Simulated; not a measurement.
Level of theory: DFT PBE, scalar-relativistic, plane waves, PAW. Settings: cutoff 420 eV, Γ-centred meshes spaced at most about 0.3 Å⁻¹, and about 0.25 Å⁻¹ or finer for metals (2π included), Gaussian smearing. No spin polarisation in the final relaxations.

Temperature and zero-point effects are left out.

Two relaxed structures of Sn3SbSe:

A.

```xyz
5
Lattice="6.0057 0.0000 0.0000 0.0000 6.0057 0.0000 0.0000 0.0000 5.4935" Properties=species:S:1:pos:R:3 pbc="T T T"
Sn    3.0028    0.0000    0.0000
Sn    0.0000    3.0028    0.0000
Sn    3.0028    3.0028    0.0000
Sb    0.0000    0.0000    0.0000
Se    0.0000    0.0000    2.7467
```

B.

```xyz
5
Lattice="5.7624 0.0000 0.0000 0.0000 5.7624 0.0000 0.0000 0.0000 5.7624" Properties=species:S:1:pos:R:3 pbc="T T T"
Sn    0.0000    2.8812    2.8812
Sn    2.8812    0.0000    2.8812
Sn    2.8812    2.8812    0.0000
Sb    2.8812    2.8812    2.8812
Se    0.0000    0.0000    0.0000
```

Question: Which would you expect to be lower, and how large is the difference?

Answer: A is lower, by 282 meV/atom. A has space group P4/mmm (No. 123), 39.6 Å³/atom and no gap on its mesh; B has the antiperovskite type, space group Pm-3m (No. 221), 38.3 Å³/atom and no gap. Counting Sb or Se atoms around Sn (for each partner element, those within 1.25 times its shortest distance or 1.15 times the sum of covalent radii, where it is the nearest in units of that sum or under 1.3; the shortest distance is added where it is long for a bond; a slash parts the counts of unlike sites), A has Sn 2/4 from 4.2 Å and B has Sn 2. The lower one is the more open, so pressure narrows the difference. Even the lower one lies +0.39 eV/atom against the reference forms of the elements (uncorrected), so neither is stable at this level. Both come from invented guesses. A third cell relaxed alike, in R3m, lies 273 meV/atom below the lower of the two.

These runs have no spin–orbit coupling, which can matter for Sb. A magnetic state wasn't ruled out in cells without spin, among them P4/mmm. Cells relaxed within their symmetry can be saddle points.

Cost: 3 of the runs behind this (PBE cell relaxation; inputs of 5 atoms) took 79 s to 4.6 min of wall time each, on one thread of Arm Neoverse V2. Launch command: `dft run input.yaml --threads 1 --pin off --max-ram 2560MiB --backend cpu --events-out ev --progress --plain --runs-dir out`. The hosts were shared with other jobs. The program was a development build.
